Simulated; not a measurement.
Relaxation of ThPt2Si2 in the ThCr2Si2-type structure, step by step

Level of theory: DFT, PBE, scalar-relativistic, no spin polarisation; plane waves to 420 eV with PAW datasets, Γ-centred 6×6×6 mesh, 0.05 eV Gaussian smearing; PAW files: the program's generated set soft_2.

The start was a prototype's sites filled with these elements; the Crystallography Open Database holds the compound in this structure.

```yaml
crystal:
  lattice:
    - [-2.1014602232, 2.1014602232, 5.5033290001]
    - [2.1014602232, -2.1014602232, 5.5033290001]
    - [2.1014602232, 2.1014602232, -5.5033290001]
  atoms:
    - { symbol: Th, position: [0.0, 0.0, 0.0] }
    - { symbol: Pt, position: [0.75, 0.25, 0.5] }
    - { symbol: Pt, position: [0.25, 0.75, 0.5] }
    - { symbol: Si, position: [0.374, 0.374, 0.0] }
    - { symbol: Si, position: [0.626, 0.626, 0.0] }
basis:
  ecutwfc: 420
  ecutrho_ratio: 4
kpoints:
  mp_grid: { grid: [6, 6, 6] }
hamiltonian:
  xc: pbe
scf:
  occupations: { method: gaussian, width: 0.05 }
output:
  forces: true
  stress: true
  eigenvalues: true
relax:
  f_tol: 0.04
  max_steps: 40
  cell: { stress_tol: 0.4, fix: [volume] }
```

Launched as:
```sh
dft run input.yaml --threads 8 --pin off --max-ram 12288MiB --backend cpu --events-out ev --progress --plain --runs-dir out
```

Positions (Å) and forces (eV/Å) at the first step:

```xyz
5
Lattice="-2.101 2.101 5.503 2.101 -2.101 5.503 2.101 2.101 -5.503" Properties=species:S:1:pos:R:3:forces:R:3 pbc="T T T"
Th    0.000    0.000    0.000    0.000    0.000    0.000
Pt    0.000    2.101    2.752    0.000    0.000    0.000
Pt    2.101    0.000    2.752    0.000    0.000    0.000
Si    0.000    0.000    4.116    0.000    0.000    0.571
Si    0.000    0.000    6.890    0.000    0.000   -0.571
```

**Question.** Where does the relaxation end?

**Answer.** After 4 further evaluations the energy is 65.8 meV/atom lower and the largest force component 0.032 eV/Å; space group I4/mmm. The volume was held, and the pressure there is -8.9 GPa, so this isn't the equilibrium cell.
```xyz
5
Lattice="-2.198 2.198 5.032 2.198 -2.198 5.032 2.198 2.198 -5.032" Properties=species:S:1:pos:R:3 pbc="T T T"
Th    0.000    0.000    0.000
Pt    0.000    2.198    2.516
Pt    2.198    0.000    2.516
Si    0.000    0.000    3.788
Si    0.000    0.000    6.275
```

The course:

```
step  E − E(end) (meV/atom)  largest force component (eV/Å)  P (GPa)  a (Å)  b (Å)  c (Å)  accepted
   1                  65.85                           0.571    -8.03  6.255  6.255  6.255       yes
   2                  11.67                           0.232    -9.37  6.059  6.059  6.059       yes
   3                   1.68                           0.318    -9.29  5.900  5.900  5.900       yes
   4                   0.08                           0.032    -8.95  5.914  5.914  5.914       yes
   5                   0.00                           0.032    -8.93  5.914  5.914  5.914       yes
```

Late in the path the plane-wave basis is renewed for the changed cell, which shifts energy and pressure at the same geometry (Pulay error), so rows before the renewal hold an offset.

Step 4 in full:

```xyz
5
Lattice="-2.198 2.198 5.032 2.198 -2.198 5.032 2.198 2.198 -5.032" Properties=species:S:1:pos:R:3:forces:R:3 pbc="T T T"
Th    0.000    0.000    0.000    0.000    0.000    0.000
Pt    0.000    2.198    2.516    0.000    0.000    0.000
Pt    2.198    0.000    2.516    0.000    0.000    0.000
Si    0.000    0.000    3.788    0.000    0.000    0.032
Si    0.000    0.000    6.275    0.000    0.000   -0.032
```

It ran for 6.9 s on 8 threads of AMD EPYC 7R43 64-Core Processor (Zen 3), with other jobs on the host, peak memory 0.64 GiB.

No spin–orbit coupling, a notable omission for heavy elements. The k-mesh is coarse, so small energy differences aren't converged.
